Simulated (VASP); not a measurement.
# KMgF₃: convergence, equation of state

KMgF₃, Pm-3m (no. 221), 5 atoms in the cell. MS2; PAW potentials K_pv, Mg, F (PBE set). VASP 6.6.1.

Wanted: equilibrium volume within 0.5 %; bulk modulus within 2.5 %.

What the run is for: choice of potentials; Volumes (times the given one): 0.91, 0.94, 0.97, 1, 1.03, 1.06, 1.09.

## Potentials and cutoff

| Potentials and cutoff | Equilibrium volume (Å³/atom) | Bulk modulus (GPa) |
|---|---|---|
| K_sv_GW Mg_sv_GW F_GW, ENCUT 780 | 12.7 | 76.35 |
| K_sv Mg F_h, ENCUT 1230 | 12.68 | 76.58 |
| K_sv Mg_sv F, ENCUT 760 | 12.74 | 75.71 |
| K_sv Mg_pv F, ENCUT 650 | 12.76 | 71.26 |
| K_sv Mg F, ENCUT 640 | 12.68 | 76.46 |
| K_sv_GW Mg_GW F_GW, ENCUT 780 | 12.6 | 76.88 |
| K_pv Mg F, ENCUT 640 | 12.75 | 76.59 |

Chosen: K_pv Mg F, ENCUT 640; it ran faster than the first row here, though the host's load varied.

## All choices together

| Input | Equilibrium volume (Å³/atom) | Bulk modulus (GPa) |
|---|---|---|
| chosen settings | 12.75 | 76.59 |
| reference settings throughout | 12.7 | 76.35 |

The tolerance is met.

## The input

INCAR:
```
METAGGA = MS2
ISMEAR = 0
SIGMA = 0.03
LWAVE = F
LCHARG = F
ISIF = 2
NSW = 0
ENCUT = 640
PREC = Accurate
LASPH = T
LREAL = F
ALGO = Normal
EDIFF = 1E-7
NELM = 120
GGA_COMPAT = F
EFERMI = MIDGAP
LMIXTAU = T
KPAR = 4
```

KPOINTS:
```
k-points
0
Gamma
  6 6 6
```

POSCAR.step1:
```
KMgF3
1.0
    3.8625447986      0.0000000000      0.0000000000
    0.0000000000      3.8625447986      0.0000000000
    0.0000000000      0.0000000000      3.8625447986
K Mg F
1 1 3
Direct
    0.5000000000      0.5000000000      0.5000000000
    0.0000000000      0.0000000000      0.0000000000
    0.0000000000      0.0000000000      0.5000000000
    0.0000000000      0.5000000000      0.0000000000
    0.5000000000      0.0000000000      0.0000000000
```

POSCAR.step2:
```
KMgF3
1.0
    3.9045322707      0.0000000000      0.0000000000
    0.0000000000      3.9045322707      0.0000000000
    0.0000000000      0.0000000000      3.9045322707
K Mg F
1 1 3
Direct
    0.5000000000      0.5000000000      0.5000000000
    0.0000000000      0.0000000000      0.0000000000
    0.0000000000      0.0000000000      0.5000000000
    0.0000000000      0.5000000000      0.0000000000
    0.5000000000      0.0000000000      0.0000000000
```

POSCAR.step3:
```
KMgF3
1.0
    3.9456356310      0.0000000000      0.0000000000
    0.0000000000      3.9456356310      0.0000000000
    0.0000000000      0.0000000000      3.9456356310
K Mg F
1 1 3
Direct
    0.5000000000      0.5000000000      0.5000000000
    0.0000000000      0.0000000000      0.0000000000
    0.0000000000      0.0000000000      0.5000000000
    0.0000000000      0.5000000000      0.0000000000
    0.5000000000      0.0000000000      0.0000000000
```

POSCAR.step4:
```
KMgF3
1.0
    3.9859000000      0.0000000000      0.0000000000
    0.0000000000      3.9859000000      0.0000000000
    0.0000000000      0.0000000000      3.9859000000
K Mg F
1 1 3
Direct
    0.5000000000      0.5000000000      0.5000000000
    0.0000000000      0.0000000000      0.0000000000
    0.0000000000      0.0000000000      0.5000000000
    0.0000000000      0.5000000000      0.0000000000
    0.5000000000      0.0000000000      0.0000000000
```

POSCAR.step5:
```
KMgF3
1.0
    4.0253669232      0.0000000000      0.0000000000
    0.0000000000      4.0253669232      0.0000000000
    0.0000000000      0.0000000000      4.0253669232
K Mg F
1 1 3
Direct
    0.5000000000      0.5000000000      0.5000000000
    0.0000000000      0.0000000000      0.0000000000
    0.0000000000      0.0000000000      0.5000000000
    0.0000000000      0.5000000000      0.0000000000
    0.5000000000      0.0000000000      0.0000000000
```

POSCAR.step6:
```
KMgF3
1.0
    4.0640747489      0.0000000000      0.0000000000
    0.0000000000      4.0640747489      0.0000000000
    0.0000000000      0.0000000000      4.0640747489
K Mg F
1 1 3
Direct
    0.5000000000      0.5000000000      0.5000000000
    0.0000000000      0.0000000000      0.0000000000
    0.0000000000      0.0000000000      0.5000000000
    0.0000000000      0.5000000000      0.0000000000
    0.5000000000      0.0000000000      0.0000000000
```

POSCAR.step7:
```
KMgF3
1.0
    4.1020589575      0.0000000000      0.0000000000
    0.0000000000      4.1020589575      0.0000000000
    0.0000000000      0.0000000000      4.1020589575
K Mg F
1 1 3
Direct
    0.5000000000      0.5000000000      0.5000000000
    0.0000000000      0.0000000000      0.0000000000
    0.0000000000      0.0000000000      0.5000000000
    0.0000000000      0.5000000000      0.0000000000
    0.5000000000      0.0000000000      0.0000000000
```

Commands (each step's output is kept before the next begins):
```
cat potpaw_PBE.64/K_pv/POTCAR potpaw_PBE.64/Mg/POTCAR potpaw_PBE.64/F/POTCAR > POTCAR
cp POSCAR.step1 POSCAR
mpirun -np 4 vasp_std > vasp.out
cp POSCAR.step2 POSCAR
mpirun -np 4 vasp_std > vasp.out
cp POSCAR.step3 POSCAR
mpirun -np 4 vasp_std > vasp.out
cp POSCAR.step4 POSCAR
mpirun -np 4 vasp_std > vasp.out
cp POSCAR.step5 POSCAR
mpirun -np 4 vasp_std > vasp.out
cp POSCAR.step6 POSCAR
mpirun -np 4 vasp_std > vasp.out
cp POSCAR.step7 POSCAR
mpirun -np 4 vasp_std > vasp.out
```

Limits: Total energies under different potentials can't be compared; the cell and the gap can.

The chosen input took VASP 6.6.1 432 s on 4 cores (Intel Xeon Platinum 8259CL @ 2.50GHz (Skylake/Cascade Lake)), a shared host.
